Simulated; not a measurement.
# RbScS2: a short molecular-dynamics run

Aim: set RbScS2 (a slab, 4 atoms, not relaxed) in motion for 30 steps of 1.5 fs at constant energy, with velocities drawn for 300 K, and see how temperature, energy and positions respond.

All numbers below are computed with an electronic-structure code (DFT PBE, plane waves, PAW, scalar-relativistic, no spin polarisation).

**1. The system as given**

The cell holds 4 atoms (RbS2Sc): a = 3.927 Å, b = 4.010 Å, c = 18.871 Å, α = 90.00°, β = 90.00°, γ = 59.47°.

As a file:

```xyz
4
Lattice="3.9273 0.0000 0.0000 2.0371 3.4537 0.0000 0.0000 0.0000 18.8711" Properties=species:S:1:pos:R:3 pbc="T T T"
Rb    5.3842    3.3752    1.2914
Sc    1.7998    1.1657    5.4512
S     0.1760    0.1448    6.7022
S     3.8022    2.1010    3.4898
```

**2. The run**

input.yaml

```yaml
crystal:
  lattice:
    - [3.927345, 0.0, 0.0]
    - [2.037062, 3.453728, 0.0]
    - [0.0, 0.0, 18.871123]
  atoms:
    - { symbol: Rb, position: [0.864056, 0.977268, 0.068431] }
    - { symbol: Sc, position: [0.283192, 0.337533, 0.288862] }
    - { symbol: S, position: [0.023059, 0.041936, 0.355159] }
    - { symbol: S, position: [0.652596, 0.608332, 0.184929] }
kpoints:
  mp_grid: { grid: [4, 4, 1] }
magnetization:
  spin_polarized: false
scf:
  occupations: { method: cold, width: 0.15 }
hamiltonian:
  pseudopotentials: { kind: paw }
  xc: pbe
basis:
  ecutwfc: 420
md:
  timestep: 1.5
  n_steps: 30
  ensemble: nve
  temperature: 300.0
  initial_velocities: maxwell_boltzmann
  seed: 429989
```

On the command line:

```
$ dft run input.yaml --threads 2 --pin off --max-ram 2560MiB --backend cpu --events-out ev --progress --plain --runs-dir out
```

What it wrote:

```text
Warning: md: disabling space-group detection — thermal motion breaks the input geometry's symmetry, so no spatial operation reduces the k-mesh or symmetrises the density; time reversal is kept, so that k and −k are solved as one point where they differ and the mesh holds both, and exact exchange and, on two spinor components, a DFT+U term hold to it where the run has them: on two components no moment then forms, and a state that bears one, which a typed moment (crystal.atoms[].spin; refused beside efield: under a hybrid functional) reaches, can lie lower, under hf by electronvolts; crystal.symmetry.detect: false (a key that needs symmetry detection or time reversal refuses this as the deck is read) with time_reversal: false beside it drops time reversal too
Warning: RAYON_NUM_THREADS=2 ignored (pool sized by the plan → 2); use --threads N
Engine: dft, x86_64-unknown-linux-gnu
Pseudopotentials: kind: paw
Pseudopotential: Rb, paw, valence charge 9, recommended cutoff 420 eV (normal), Rb.paw
Pseudopotential: Sc, paw, valence charge 11, recommended cutoff 420 eV (normal), Sc.paw
Pseudopotential: S, paw, valence charge 6, recommended cutoff 420 eV (normal), S.paw
Functional definition: PBE
  parameter kappa = 0.804
  parameter beta = 0.06672455060314922
  exchange = pbe_x(kappa = kappa, mu = beta*pi^2/3)
  correlation = pbe_c(beta = beta)
Crystal: 4 atoms, lattice volume = 255.968 Å³
Basis set: ecut = 420 eV, 5055 PW (Γ), exchange–correlation on 54×54×256 points (8 copies of the dense FFT grid, shifted against one another)
Bands: 20, of which v1, the nominal top of the filled ones, is band 16 counted from 1 (15 counted from 0)
Symmetry: 1 space group operations
k-points: 10 of 16 (time reversal used)
Non-local potential: Rb, projectors of the file, l = 0: 3, l = 1: 2, l = 2: 2
Non-local potential: Sc, projectors of the file, l = 0: 3, l = 1: 2, l = 2: 3, l = 3: 1
Non-local potential: S, projectors of the file, l = 0: 2, l = 1: 2, l = 2: 2
PAW form: soft (Blöchl's): semilocal exchange-correlation on the pseudo side does not see the compensation charge
PAW one-centre angular grid: Rb, 110 points (default); XC on 64 Gauss nodes
PAW one-centre angular grid: Sc, 590 points (default); XC on 64 Gauss nodes
PAW one-centre angular grid: S, 110 points (default); XC on 64 Gauss nodes
Initial density: superposition of atomic densities (neutral atoms: chi_scale 0, normalization atom), corrected by the library's trained network
Initial wavefunctions: pseudopotential atomic-orbital guess
Functional: x = pbe(κ = 0.804, μ = 0.2195149727645171), c = pbe(β = 0.06672455060314922)
SCF iter   1: F=—  HF=-7212.019045 eV  |F-HF|=—  |Δ(HF+E_count)|=         —  Δρ=3.96e-3  dr2=1.01e0  ethr=1.77e-3  ⟨swp⟩=6.2  Hψ=1066  notcnv=0
preconditioner: auto → Resta (q_TF=auto, 1.929 Å⁻¹)  ε∞=2.7  [insulator: Δε(μ)=0.584 eV  Ē_g=8.367 eV  σ=0.150 eV  W_gap=1.00  n_scr=28 (ndim 8)  ℏωp=10.9 eV  f_vac=0.516  D(μ)=0.00/eV (n_scr^D=0)  ε∞_Penn≈2.7  vacuum switching on, ρ_ref=5.1e-3 e/Å³]
SCF iter   2: F=—  HF=-7211.861738 eV  |F-HF|=—  |Δ(HF+E_count)|=   1.58e-1  S|Δr|=   3.05e-2  Δρ=2.98e-3  dr2=1.40e-1  ethr=1.77e-3  ⟨swp⟩=3.0  Hψ=361  notcnv=0
preconditioner: auto → LDOS  [insulator: Δε(μ)=0.152 eV  Ē_g=8.328 eV  σ=0.150 eV  W_gap=0.58  n_scr=28 (ndim 8)  ℏωp=10.9 eV  f_vac=0.523  D(μ)=0.60/eV (n_scr^D=2)  ε∞_Penn≈2.7  β→1.0]
SCF iter   3: F=—  HF=-7211.848208 eV  |F-HF|=—  |Δ(HF+E_count)|=   1.35e-2  S|Δr|=    0.00e0  Δρ=1.44e-3  dr2=4.06e-2  ethr=4.38e-4  ⟨swp⟩=2.4  Hψ=466  notcnv=0
SCF iter   4: F=—  HF=-7211.844222 eV  |F-HF|=—  |Δ(HF+E_count)|=   3.99e-3  S|Δr|=    0.00e0  Δρ=8.60e-4  dr2=6.00e-3  ethr=1.27e-4  ⟨swp⟩=2.0  Hψ=255  notcnv=0
SCF iter   5: F=—  HF=-7211.843398 eV  |F-HF|=—  |Δ(HF+E_count)|=   8.25e-4  S|Δr|=    0.00e0  Δρ=2.39e-4  dr2=2.02e-4  ethr=1.88e-5  ⟨swp⟩=2.0  Hψ=255  notcnv=0
SCF iter   6: F=—  HF=-7211.843413 eV  |F-HF|=—  |Δ(HF+E_count)|=   1.51e-5  S|Δr|=    0.00e0  Δρ=8.56e-5  dr2=2.99e-5  ethr=6.33e-7  ⟨swp⟩=2.0  Hψ=266  notcnv=0
SCF iter   7: F=—  HF=-7211.843375 eV  |F-HF|=—  |Δ(HF+E_count)|=   3.82e-5  S|Δr|=    0.00e0  Δρ=2.53e-5  dr2=1.24e-5  ethr=9.35e-8  ⟨swp⟩=2.0  Hψ=251  notcnv=0
SCF iter   8: F=—  HF=-7211.843379 eV  |F-HF|=—  |Δ(HF+E_count)|=   4.49e-6  S|Δr|=    0.00e0  Δρ=8.89e-6  dr2=1.73e-6  ethr=3.88e-8  ⟨swp⟩=1.1  Hψ=204  notcnv=0
SCF iter   9: F=—  HF=-7211.843474 eV  |F-HF|=—  |Δ(HF+E_count)|=   9.46e-5  S|Δr|=    0.00e0  Δρ=3.23e-6  dr2=1.00e-7  ethr=5.41e-9  ⟨swp⟩=2.3  Hψ=269  notcnv=0
SCF iter  10: F=—  HF=-7211.843474 eV  |F-HF|=—  |Δ(HF+E_count)|=   1.63e-7  S|Δr|=    0.00e0  Δρ=1.53e-6  dr2=9.30e-9  ethr=3.13e-10  ⟨swp⟩=2.1  Hψ=322  notcnv=0
SCF iter  11: F=-7211.843474 eV  HF=-7211.843474 eV  |F-HF|=1.57e-9  |Δ(HF+E_count)|=   1.23e-8  S|Δr|=    0.00e0  Δρ=4.41e-7  dr2=6.77e-10  ethr=1.25e-11  ⟨swp⟩=5.1  Hψ=803  notcnv=0
SCF 1 converged in 11 iterations: F = -7211.843474 eV  dr2 = 6.77e-10
md step     0: t =     0.00 fs  T =   300.0 K  F+E_penalty+E_count = -7211.84347390 eV  E_kin = 0.116334 eV  conserved = -7211.72713991 eV  (11 SCF iters)
[... 13 lines left out ...]
md step     1: t =     1.50 fs  T =   323.7 K  F+E_penalty+E_count = -7211.85266562 eV  E_kin = 0.125515 eV  conserved = -7211.72715100 eV  (8 SCF iters)
[... 11 lines left out ...]
md step     2: t =     3.00 fs  T =   360.4 K  F+E_penalty+E_count = -7211.86691624 eV  E_kin = 0.139743 eV  conserved = -7211.72717367 eV  (8 SCF iters)
[... 1 line left out ...]
md step     3: t =     4.50 fs  T =   409.2 K  F+E_penalty+E_count = -7211.88586656 eV  E_kin = 0.158660 eV  conserved = -7211.72720623 eV  (8 SCF iters)
md step     4: t =     6.00 fs  T =   468.7 K  F+E_penalty+E_count = -7211.90899878 eV  E_kin = 0.181752 eV  conserved = -7211.72724628 eV  (8 SCF iters)
md step     5: t =     7.50 fs  T =   537.4 K  F+E_penalty+E_count = -7211.93567322 eV  E_kin = 0.208382 eV  conserved = -7211.72729114 eV  (3 SCF iters)
md step     6: t =     9.00 fs  T =   613.3 K  F+E_penalty+E_count = -7211.96517097 eV  E_kin = 0.237833 eV  conserved = -7211.72733803 eV  (3 SCF iters)
md step     7: t =    10.50 fs  T =   694.6 K  F+E_penalty+E_count = -7211.99673731 eV  E_kin = 0.269353 eV  conserved = -7211.72738427 eV  (3 SCF iters)
md step     8: t =    12.00 fs  T =   779.3 K  F+E_penalty+E_count = -7212.02962120 eV  E_kin = 0.302193 eV  conserved = -7211.72742780 eV  (3 SCF iters)
md step     9: t =    13.50 fs  T =   865.5 K  F+E_penalty+E_count = -7212.06310765 eV  E_kin = 0.335641 eV  conserved = -7211.72746697 eV  (2 SCF iters)
md step    10: t =    15.00 fs  T =   951.7 K  F+E_penalty+E_count = -7212.09654128 eV  E_kin = 0.369040 eV  conserved = -7211.72750135 eV  (9 SCF iters)
md step    11: t =    16.50 fs  T =  1036.2 K  F+E_penalty+E_count = -7212.12934038 eV  E_kin = 0.401809 eV  conserved = -7211.72753097 eV  (3 SCF iters)
md step    12: t =    18.00 fs  T =  1117.8 K  F+E_penalty+E_count = -7212.16100296 eV  E_kin = 0.433447 eV  conserved = -7211.72755562 eV  (3 SCF iters)
md step    13: t =    19.50 fs  T =  1195.3 K  F+E_penalty+E_count = -7212.19110572 eV  E_kin = 0.463530 eV  conserved = -7211.72757568 eV  (3 SCF iters)
md step    14: t =    21.00 fs  T =  1268.0 K  F+E_penalty+E_count = -7212.21929776 eV  E_kin = 0.491706 eV  conserved = -7211.72759189 eV  (2 SCF iters)
md step    15: t =    22.50 fs  T =  1335.0 K  F+E_penalty+E_count = -7212.24529038 eV  E_kin = 0.517685 eV  conserved = -7211.72760572 eV  (3 SCF iters)
md step    16: t =    24.00 fs  T =  1395.7 K  F+E_penalty+E_count = -7212.26884309 eV  E_kin = 0.541224 eV  conserved = -7211.72761877 eV  (3 SCF iters)
md step    17: t =    25.50 fs  T =  1449.6 K  F+E_penalty+E_count = -7212.28974319 eV  E_kin = 0.562110 eV  conserved = -7211.72763329 eV  (4 SCF iters)
md step    18: t =    27.00 fs  T =  1495.9 K  F+E_penalty+E_count = -7212.30775948 eV  E_kin = 0.580096 eV  conserved = -7211.72766387 eV  (5 SCF iters)
md step    19: t =    28.50 fs  T =  1532.0 K  F+E_penalty+E_count = -7212.32151754 eV  E_kin = 0.594077 eV  conserved = -7211.72744007 eV  (25 SCF iters)
md step    20: t =    30.00 fs  T =  1558.0 K  F+E_penalty+E_count = -7212.33160836 eV  E_kin = 0.604179 eV  conserved = -7211.72742906 eV  (8 SCF iters)
md step    21: t =    31.50 fs  T =  1577.0 K  F+E_penalty+E_count = -7212.33894846 eV  E_kin = 0.611525 eV  conserved = -7211.72742309 eV  (6 SCF iters)
md step    22: t =    33.00 fs  T =  1589.1 K  F+E_penalty+E_count = -7212.34362158 eV  E_kin = 0.616205 eV  conserved = -7211.72741699 eV  (4 SCF iters)
md step    23: t =    34.50 fs  T =  1594.5 K  F+E_penalty+E_count = -7212.34571713 eV  E_kin = 0.618307 eV  conserved = -7211.72740994 eV  (3 SCF iters)
md step    24: t =    36.00 fs  T =  1593.5 K  F+E_penalty+E_count = -7212.34534488 eV  E_kin = 0.617943 eV  conserved = -7211.72740168 eV  (3 SCF iters)
md step    25: t =    37.50 fs  T =  1586.6 K  F+E_penalty+E_count = -7212.34263879 eV  E_kin = 0.615247 eV  conserved = -7211.72739210 eV  (4 SCF iters)
md step    26: t =    39.00 fs  T =  1574.0 K  F+E_penalty+E_count = -7212.33775774 eV  E_kin = 0.610376 eV  conserved = -7211.72738159 eV  (3 SCF iters)
md step    27: t =    40.50 fs  T =  1556.3 K  F+E_penalty+E_count = -7212.33088412 eV  E_kin = 0.603514 eV  conserved = -7211.72737036 eV  (4 SCF iters)
md step    28: t =    42.00 fs  T =  1534.0 K  F+E_penalty+E_count = -7212.32222039 eV  E_kin = 0.594862 eV  conserved = -7211.72735874 eV  (3 SCF iters)
md step    29: t =    43.50 fs  T =  1507.7 K  F+E_penalty+E_count = -7212.31198512 eV  E_kin = 0.584638 eV  conserved = -7211.72734698 eV  (3 SCF iters)
[... 12 lines left out ...]
md step    30: t =    45.00 fs  T =  1477.8 K  F+E_penalty+E_count = -7212.30041276 eV  E_kin = 0.573079 eV  conserved = -7211.72733387 eV  (9 SCF iters)
SCF converged after 9 iterations
Stability not checked: this state was not tested for a lower state beside it, because cold or Methfessel-Paxton smearing, or corrected tetrahedra, fill the levels in a way that the test cannot read (fill_not_monotonic; see scf.lower_state_search)
Free energy (F): -7212.300413 eV
Harris-Foulkes:  -7212.300413 eV  (|F-HF|=4.05e-10)
Internal energy: -7212.332694 eV  (E = F + TS)
E sigma→0 (E₀):  -7212.311173 eV
Entropy (-TS):   0.032282 eV (8.070 meV/atom)
Fermi energy:    0.049539 eV
Step filling:    the computed levels leave a gap of 0.1917 eV = 1.3 smearing widths at the electron count; against every level under it full and every level over it empty, smearing changes F+E_penalty+E_count by +18.867 meV and its σ→0 estimate by +8.106 meV
--- Per-component energies (eV) ---
  E_band       = -446.937866
  E_kinetic    = 666.907187
  E_local      = -10654.313541  (includes V_loc(G=0)·N_el)
  E_nonlocal   = 310.383512
  E_hartree    = 4916.942485
  E_xc         = -430.320838
  E_vxc        = -442.404074  (∫ρ·V_xc dr)
  E_paw        = -4773.130358  (= ΣΔE_a)
  E_vpaw       = -161.392141  (= ΣTr[D̂ρ^β])
  E_aug_tail   = 0.000012  (compensation charges beyond the density's cutoff)
  E_ewald      = 2751.198846
  E_smearing   = 0.032282  (= −TS)
  E_closure    = 0.000000  (closes the sum)
  Σ components = -7212.300413   (vs F -7212.300413, Δ=0.00e0)
--- Forces (eV/Å), atoms counted from 1 ---
  atom   1  Rb     0.15666025    -0.11170658     0.62449324
  atom   2  Sc    -0.07407888    -1.22599625     0.12781567
  atom   3  S      0.18537773     0.84724731    -0.09885207
  atom   4  S     -0.26795841     0.49045659    -0.65344412
  max |Σ_I F_I| component: 1.27e-5 eV/Å
--- MD trajectory: 30 steps, t = 0.0 → 45.0 fs ---
  final state: T = 1477.8 K   F+E_penalty+E_count = -7212.30041276 eV   E_kin = 0.573079 eV
  conserved energy: peak-to-peak 5.240e-4 eV (1.310e-4 eV/atom) over 45.0 fs
```

Wall time 34 s (2 threads of Intel Xeon Platinum 8488C (Sapphire Rapids), shared host); peak memory 0.53 GiB.

**3. Frames and traces**

The trajectory, every 2 steps (energies from step 0); msd is the mean square displacement from the start, the centre of mass held:

| time (fs) | T (K) | potential energy change (meV/atom) | total energy change (meV/atom) | msd S (Å²) | msd Sc (Å²) | msd Rb (Å²) |
| --- | --- | --- | --- | --- | --- | --- |
| 0.0 | 300 | 0.0 | 0.00 | 0.000 | 0.000 | 0.000 |
| 3.0 | 360 | -5.9 | -0.01 | 0.000 | 0.000 | 0.000 |
| 6.0 | 469 | -16.4 | -0.03 | 0.001 | 0.001 | 0.000 |
| 9.0 | 613 | -30.4 | -0.05 | 0.002 | 0.002 | 0.000 |
| 12.0 | 779 | -46.5 | -0.07 | 0.004 | 0.004 | 0.001 |
| 15.0 | 952 | -63.3 | -0.09 | 0.007 | 0.008 | 0.001 |
| 18.0 | 1118 | -79.4 | -0.10 | 0.011 | 0.012 | 0.002 |
| 21.0 | 1268 | -94.0 | -0.11 | 0.017 | 0.018 | 0.003 |
| 24.0 | 1396 | -106.3 | -0.12 | 0.025 | 0.026 | 0.004 |
| 27.0 | 1496 | -116.1 | -0.13 | 0.035 | 0.035 | 0.005 |
| 30.0 | 1558 | -122.0 | -0.07 | 0.047 | 0.045 | 0.007 |
| 33.0 | 1589 | -125.0 | -0.07 | 0.061 | 0.057 | 0.009 |
| 36.0 | 1594 | -125.5 | -0.07 | 0.077 | 0.069 | 0.012 |
| 39.0 | 1574 | -123.6 | -0.06 | 0.095 | 0.082 | 0.015 |
| 42.0 | 1534 | -119.7 | -0.05 | 0.115 | 0.095 | 0.019 |
| 45.0 | 1478 | -114.2 | -0.05 | 0.136 | 0.108 | 0.023 |

time (fs), T (K) and a bar:
```
      0.0        300 
      1.5        324 #
      4.5        409 ###
      6.0        469 ####
      7.5        537 ######
     10.5        695 #########
     12.0        779 ###########
     13.5        866 #############
     15.0        952 ###############
     18.0       1118 ###################
     19.5       1195 #####################
     21.0       1268 ######################
     24.0       1396 #########################
     25.5       1450 ###########################
     27.0       1496 ############################
     30.0       1558 #############################
     31.5       1577 ##############################
     33.0       1589 ##############################
     34.5       1594 ##############################
     37.5       1587 ##############################
     39.0       1574 ##############################
     40.5       1556 #############################
     43.5       1508 ############################
     45.0       1478 ###########################
```

**4. Frames from the trajectory**

Positions (Å) and forces (eV/Å):

```xyz
4
Lattice="3.927 0.000 0.000 2.037 3.454 0.000 0.000 0.000 18.871" Properties=species:S:1:pos:R:3:forces:R:3 pbc="T T T" time_fs=6.0 T=469 dE=-0.0655
Rb    5.392    3.371    1.299    0.240    0.013    0.636
Sc    1.790    1.193    5.443    1.261    0.807   -1.243
S     0.155    0.143    6.690   -1.450   -0.887   -0.255
S     3.814    2.075    3.493   -0.051    0.068    0.862
4
Lattice="3.927 0.000 0.000 2.037 3.454 0.000 0.000 0.000 18.871" Properties=species:S:1:pos:R:3:forces:R:3 pbc="T T T" time_fs=12.0 T=779 dE=-0.1861
Rb    5.402    3.367    1.310    0.227   -0.013    0.637
Sc    1.791    1.226    5.424    0.988    0.598   -0.908
S     0.119    0.131    6.675   -1.140   -0.685   -0.486
S     3.825    2.051    3.505   -0.074    0.099    0.757
4
Lattice="3.927 0.000 0.000 2.037 3.454 0.000 0.000 0.000 18.871" Properties=species:S:1:pos:R:3:forces:R:3 pbc="T T T" time_fs=16.5 T=1036 dE=-0.2859
Rb    5.409    3.365    1.319    0.215   -0.032    0.643
Sc    1.796    1.255    5.406    0.759    0.392   -0.613
S     0.084    0.117    6.661   -0.872   -0.493   -0.666
S     3.833    2.033    3.520   -0.102    0.132    0.636
4
Lattice="3.927 0.000 0.000 2.037 3.454 0.000 0.000 0.000 18.871" Properties=species:S:1:pos:R:3:forces:R:3 pbc="T T T" time_fs=22.5 T=1335 dE=-0.4018
Rb    5.420    3.361    1.335    0.198   -0.056    0.652
Sc    1.808    1.295    5.378    0.491    0.089   -0.251
S     0.029    0.094    6.635   -0.539   -0.224   -0.819
S     3.842    2.010    3.545   -0.151    0.191    0.418
4
Lattice="3.927 0.000 0.000 2.037 3.454 0.000 0.000 0.000 18.871" Properties=species:S:1:pos:R:3:forces:R:3 pbc="T T T" time_fs=28.5 T=1532 dE=-0.4780
Rb    5.431    3.356    1.352    0.183   -0.079    0.653
Sc    1.824    1.335    5.347    0.300   -0.308    0.095
S    -0.032    0.069    6.600   -0.264    0.064   -0.813
S     3.850    1.990    3.575   -0.219    0.323    0.066
4
Lattice="3.927 0.000 0.000 2.037 3.454 0.000 0.000 0.000 18.871" Properties=species:S:1:pos:R:3:forces:R:3 pbc="T T T" time_fs=33.0 T=1589 dE=-0.5001
Rb    5.440    3.353    1.367    0.172   -0.091    0.648
Sc    1.838    1.365    5.325    0.175   -0.563    0.191
S    -0.080    0.050    6.569   -0.101    0.276   -0.712
S     3.854    1.976    3.598   -0.246    0.379   -0.127
4
Lattice="3.927 0.000 0.000 2.037 3.454 0.000 0.000 0.000 18.871" Properties=species:S:1:pos:R:3:forces:R:3 pbc="T T T" time_fs=39.0 T=1574 dE=-0.4943
Rb    5.453    3.348    1.390    0.161   -0.103    0.641
Sc    1.857    1.400    5.296    0.044   -0.905    0.214
S    -0.145    0.028    6.520    0.059    0.573   -0.466
S     3.858    1.962    3.627   -0.265    0.435   -0.389
4
Lattice="3.927 0.000 0.000 2.037 3.454 0.000 0.000 0.000 18.871" Properties=species:S:1:pos:R:3:forces:R:3 pbc="T T T" time_fs=45.0 T=1478 dE=-0.4569
Rb    5.467    3.343    1.415    0.157   -0.112    0.624
Sc    1.877    1.428    5.269   -0.074   -1.226    0.128
S    -0.209    0.012    6.466    0.185    0.847   -0.099
S     3.858    1.953    3.653   -0.268    0.490   -0.653
```

**5. Results**

```
                             quantity                             value
                               length                30 steps of 1.5 fs
     temperature, first and last step                    300 and 1478 K
             temperature, second half  mean 1522 K, from 1335 to 1594 K
        potential energy, second half      -119 meV/atom from the start
   largest change of the total energy                     0.13 meV/atom
mean square displacement, second half    S 0.070, Sc 0.062, Rb 0.011 Å²
```

The temperature starts at 300 K and averages 1522 K in the second half, where it ranges from 1335 to 1594 K; the start was no minimum (force components up to 1.6 eV/Å), and the potential energy that it sheds (119 meV/atom) turns into motion. The total energy strays from its start by at most 0.13 meV/atom, 0.1 % of the mean kinetic energy, which is good for a step of 1.5 fs. The farthest move is 0.47 Å, against a mean nearest distance of 2.6 Å at the start: no atom has changed site so far. 45 fs on 4 atoms is far too short and small for converged averages.
